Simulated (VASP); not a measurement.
SrNbO3:

```xyz
5
Lattice="4.0697 0.0000 0.0000 0.0000 4.0697 0.0000 0.0000 0.0000 4.0697" Properties=species:S:1:pos:R:3 pbc="T T T"
Sr    2.0348    2.0348    2.0348
Nb    0.0000    0.0000    0.0000
O     2.0348    0.0000    0.0000
O     0.0000    2.0348    0.0000
O     0.0000    0.0000    2.0348
```

The cell was built by a generator and needn't be a form met in nature.

- Program: VASP 6.6.1
- Task: relaxation of cell and atoms
- Functional: PBEsol
- Potentials or basis: VASP PAW PBE potentials, release 64 (Sr_sv, Nb_sv, O)
- Cutoff: 600 eV
- k mesh: 8 × 8 × 8
- Occupations: gaussian, width 0.03 eV
- Spin: no spin polarisation

At the start: pressure -6.8 GPa; volume 13.48 Å³/atom.

**Question.** How do energy, volume and symmetry change on relaxing?

**Answer.** Over 3 steps the energy falls by 11.4 meV/atom and the volume is 12.97 Å³/atom (-3.8 %); space group Pm-3m (No. 221, to 0.05 Å).

The path:
```
step  energy change (eV)  largest force (eV/Å)  pressure (GPa)  volume (Å³)
   1              0.0000                0.0000           -6.78        67.40
   2              0.0217                0.0000            9.31        61.99
   3             -0.0569                0.0000           -0.07        64.83
```

Final structure:
```xyz
5
Lattice="4.0173 0.0000 0.0000 0.0000 4.0173 0.0000 0.0000 0.0000 4.0173" Properties=species:S:1:pos:R:3 pbc="T T T"
Sr    2.0087    2.0087    2.0087
Nb    0.0000    0.0000    0.0000
O     2.0087    0.0000    0.0000
O     0.0000    2.0087    0.0000
O     0.0000    0.0000    2.0087
```

Caveat: the PAW data sets were made with another functional, which shifts forces and pressure a little; an odd number of electrons without spin polarisation forces a metal; a magnetic or distorted state may lie lower.

Timing: the PBEsol cell relaxation behind this (5 atoms in its input) took 2.2 min of wall time on one MPI rank of AMD EPYC 9R45 (Zen 5). Command: `mpirun -np 1 vasp_std > vasp.out`. The host was shared with other jobs, which can slow a run.
